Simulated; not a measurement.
## Cutoff convergence: Fe3C

System: Fe$_{3}$C (parent space group No. 62, strained and rattled), 16 atoms in the cell.

```xyz
16
Lattice="0.0047 -0.0158 4.5234 5.0877 -0.0700 0.0053 -0.0938 6.7844 -0.0237" Properties=species:S:1:pos:R:3 pbc="T T T"
Fe    1.9333    1.1010    3.3419
Fe    4.0358    4.5414    0.9935
Fe    4.5015    1.1314    2.4765
Fe    1.4513    4.5822    0.2433
Fe    2.5455    6.7332    0.9446
Fe    3.3110    5.7332    3.2856
Fe    0.0894    2.3961    0.3046
Fe    0.8627    3.3088    2.5639
Fe    0.7544    5.8292    2.4649
Fe    0.0336    6.7221    0.1855
Fe    3.3619    3.2867    3.4267
Fe    2.6010    2.3502    1.0277
C     1.0799    1.2254    1.4596
C     4.8004    4.4571    3.7923
C     3.7181    1.0799    4.3491
C     2.3245    4.5310    2.0363
```

Method: PBE, plane waves, PAW datasets (generated hard set).

k-mesh 3×2×2 Γ-centred; Fermi–Dirac smearing of 0.15 eV; starting moments Fe1 4, Fe2 4, Fe3 4, Fe4 4, Fe5 4, Fe6 4, Fe7 4, Fe8 4, Fe9 4, Fe10 4, Fe11 4, Fe12 4 μB.

At 850 eV the pressure at a fixed basis is -6.11 GPa. Another run of the series gave -6.15 GPa at a fixed basis and an energy +0.3 meV/atom from the top run.

Q: Which cutoff did it use?
A. 500 eV
B. 600 eV
C. 700 eV

A: C. The series:

```tsv
cutoff (eV)	E − E(top) (meV/atom)	pressure at fixed basis (GPa)	corrected pressure (GPa)	rms force change (meV/Å)
500	6.9	-7.32	-6.07	2.4
600	1.5	-6.16	-6.07	0.6
700	0.3	-6.15	-6.10	0.3
850	0.0	-6.11	-6.11	0.0
```

The k-mesh is coarse, so these values belong to this mesh and can lie far from the converged ones. One magnetic order was tried; another may lie lower.
